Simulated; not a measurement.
What strain does to GaSb (wurtzite)

GaSb in the wurtzite structure, relaxed with r2SCAN. It is hexagonal, P6_3mc (No. 186); conventional cell a = 4.324 Å, c = 7.120 Å, 28.82 Å³ an atom. Ga has 4 Sb at 2.65–2.66 Å; Sb has 4 Ga at 2.65–2.66 Å.

The axes x, y and z are those of this cell:
```xyz
4
Lattice="4.3236 0.0000 0.0000 -2.1618 3.7444 0.0000 0.0000 0.0000 7.1200" Properties=species:S:1:pos:R:3 pbc="T T T"
Ga    0.0000    2.4963    0.0032
Ga    2.1618    1.2481    3.5632
Sb    0.0000    2.4963    2.6668
Sb    2.1618    1.2481    6.2268
```

Unstrained: The r2SCAN gap is direct at Γ: 0.407 eV. The HSE06 gap is direct at Γ: 0.702 eV. Meshes: r2SCAN 12×12×4, HSE06 6×6×4. Strains are changes of length per length. After each strain the atoms were relaxed again with r2SCAN within the symmetry that the strain leaves, so tilts or polar shifts that break it weren't tested; points keep the names that they have in the unstrained zone. All values are calculated for a non-magnetic cell, which may be hypothetical.

Changes of the least gap in eV (an overlap counts as a negative gap):

| strain | volume change (%) | space group | r2SCAN | HSE06 | energy rise, r2SCAN (meV/atom) |
| --- | --- | --- | --- | --- | --- |
| epitaxial -4.0 % in the xy plane, free normal strain +1.54 % | -6.4 | P6_3mc | +0.045 | +0.119 | 39.8 |
| epitaxial -3.0 % in the xy plane, free normal strain +1.13 % | -4.9 | P6_3mc | +0.092 | +0.161 | 21.7 |
| epitaxial -2.0 % in the xy plane, free normal strain +0.73 % | -3.3 | P6_3mc | +0.097 | +0.159 | 9.2 |
| epitaxial -1.0 % in the xy plane, free normal strain +0.37 % | -1.6 | P6_3mc | +0.063 | +0.118 | 2.1 |
| epitaxial +1.0 % in the xy plane, free normal strain -0.32 % | +1.7 | P6_3mc | -0.140 | -0.147 | 2.6 |
| epitaxial +2.0 % in the xy plane, free normal strain -0.63 % | +3.4 | P6_3mc | -0.277 | -0.291 | 9.5 |
| epitaxial +3.0 % in the xy plane, free normal strain -1.07 % | +5.0 | P6_3mc | -0.363 | -0.495 | 20.5 |
| epitaxial +4.0 % in the xy plane, free normal strain -1.30 % | +6.8 | P6_3mc | -0.407 | -0.660 | 34.9 |

Epitaxial -4.0 % in the xy plane, free normal strain +1.54 %. HSE06: the gap goes from 0.702 to 0.821 eV (+0.119 eV); with r2SCAN the top three valence levels at Γ, grouped 2+1 from the top over 198 meV, become 2+1 over 790 meV. Stress change with r2SCAN, compression positive: xx +6.11, yy +6.11, zz +0.01 GPa.

Epitaxial -3.0 % in the xy plane, free normal strain +1.13 %. HSE06: the gap goes from 0.702 to 0.863 eV (+0.161 eV); with r2SCAN the top three valence levels at Γ, grouped 2+1 from the top over 198 meV, become 2+1 over 611 meV. Stress change with r2SCAN, compression positive: xx +4.41, yy +4.41, zz 0.00 GPa.

Epitaxial -2.0 % in the xy plane, free normal strain +0.73 %. HSE06: the gap goes from 0.702 to 0.861 eV (+0.159 eV); with r2SCAN the top three valence levels at Γ, grouped 2+1 from the top over 198 meV, become 2+1 over 453 meV. Stress change with r2SCAN, compression positive: xx +2.83, yy +2.83, zz -0.01 GPa.

Epitaxial -1.0 % in the xy plane, free normal strain +0.37 %. HSE06: the gap goes from 0.702 to 0.820 eV (+0.118 eV); with r2SCAN the top three valence levels at Γ, grouped 2+1 from the top over 198 meV, become 2+1 over 319 meV. Stress change with r2SCAN, compression positive: xx +1.35, yy +1.35, zz -0.01 GPa.

Epitaxial +1.0 % in the xy plane, free normal strain -0.32 %. HSE06: the gap goes from 0.702 to 0.555 eV (-0.147 eV); with r2SCAN the top three valence levels at Γ, grouped 2+1 from the top over 198 meV, become 2+1 over 104 meV. Stress change with r2SCAN, compression positive: xx -1.26, yy -1.26, zz 0.00 GPa.

Epitaxial +2.0 % in the xy plane, free normal strain -0.63 %. HSE06: the gap goes from 0.702 to 0.411 eV (-0.291 eV); with r2SCAN the top three valence levels at Γ, grouped 2+1 from the top over 198 meV, become 2+1 over 24 meV. Stress change with r2SCAN, compression positive: xx -2.39, yy -2.39, zz 0.00 GPa.

Epitaxial +3.0 % in the xy plane, free normal strain -1.07 %. HSE06: the gap goes from 0.702 to 0.207 eV (-0.495 eV); with r2SCAN the top three valence levels at Γ, grouped 2+1 from the top over 198 meV, become 2+1 over 15 meV. Stress change with r2SCAN, compression positive: xx -3.36, yy -3.36, zz +0.09 GPa.

Epitaxial +4.0 % in the xy plane, free normal strain -1.30 %. r2SCAN: gap 0.41 before, 0 after (eV); it has closed. HSE06: the gap goes from 0.702 to 0.042 eV (-0.660 eV); so small a gap is at the limit of these settings. Stress change with r2SCAN, compression positive: xx -4.27, yy -4.27, zz +0.04 GPa.

No spin-orbit coupling is included; it can move band edges with weight on the heavy atoms by tenths of an eV.

The meshes of the hybrids are coarse, so their gaps aren't converged to the digits shown.

The splittings at Γ are without spin-orbit coupling, which exceeds them in such compounds, regroups them and changes the shifts of the gap.

Wall times with 4 atoms in the input: r2SCAN single point (9 runs), 14 to 16 s each on 2 threads; HSE06 single point (9 runs), 50 to 86 s each on one NVIDIA H100 GPU, with 2 threads. They ran on 2 threads of AMD EPYC 7R13 (Zen 3), plus one NVIDIA H100 GPU for 9 of the runs. The times give a sense of scale, and aren't a controlled comparison. The hosts were shared, so the times are rough. The program was a development build.
